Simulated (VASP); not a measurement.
Write the native input for VASP 6.6.1 that does the following.

```yaml
Task: single point
Functional: PBEsol
Potentials_or_basis: VASP PAW PBE potentials, release 64 (N_h)
Cutoff: 900 eV
k_mesh: 1 × 1 × 1
Occupations: gaussian, width 0.02 eV
Spin: no spin polarisation
Further_INCAR_settings: ALGO = Normal; EDIFF = 1e-06; NBANDS = 12
```

The structure of N2 lies in POSCAR:

```
N
1.0
   10.0000000000      0.0000000000      0.0000000000
    0.0000000000     10.5000000000      0.0000000000
    0.0000000000      0.0000000000     11.0000000000
N
2
Direct
    0.5000000000      0.5000000000      0.4494700000
    0.5000000000      0.5000000000      0.5505300000
```

These files were run (other wordings do the same):

INCAR

```
SYSTEM = N
PREC = Accurate ; ENCUT = 900
EDIFF = 1E-6 ; ISMEAR = 0
SIGMA = 0.02 ; LREAL = .FALSE.
LASPH = .TRUE. ; NELM = 100
ALGO = Normal ; ISIF = 2
LWAVE = .FALSE. ; LCHARG = .FALSE.
GGA = PS ; NBANDS = 12
```

KPOINTS

```
Automatic mesh
0
G
  1 1 1
  0 0 0
```

Potentials or basis: VASP PAW PBE potentials, release 64 (N_h).

Run with:

```bash
$ cat potpaw_PBE.64/N_h/POTCAR > POTCAR
$ mpirun -np 1 vasp_std > vasp.out
```

Results of the run:

| Quantity | Value |
| --- | --- |
| Largest force | 1.426 eV/Å |
| Gap between the frontier levels | 8.09 eV |

Caveat: the PAW data sets were made with another functional, which shifts forces and pressure a little.

Run time: 2.5 min on 1 thread of Intel(R) Xeon(R) Platinum 8259CL CPU @ 2.50GHz (Skylake/Cascade Lake), with other jobs on the host, peak memory 1.5 GiB.
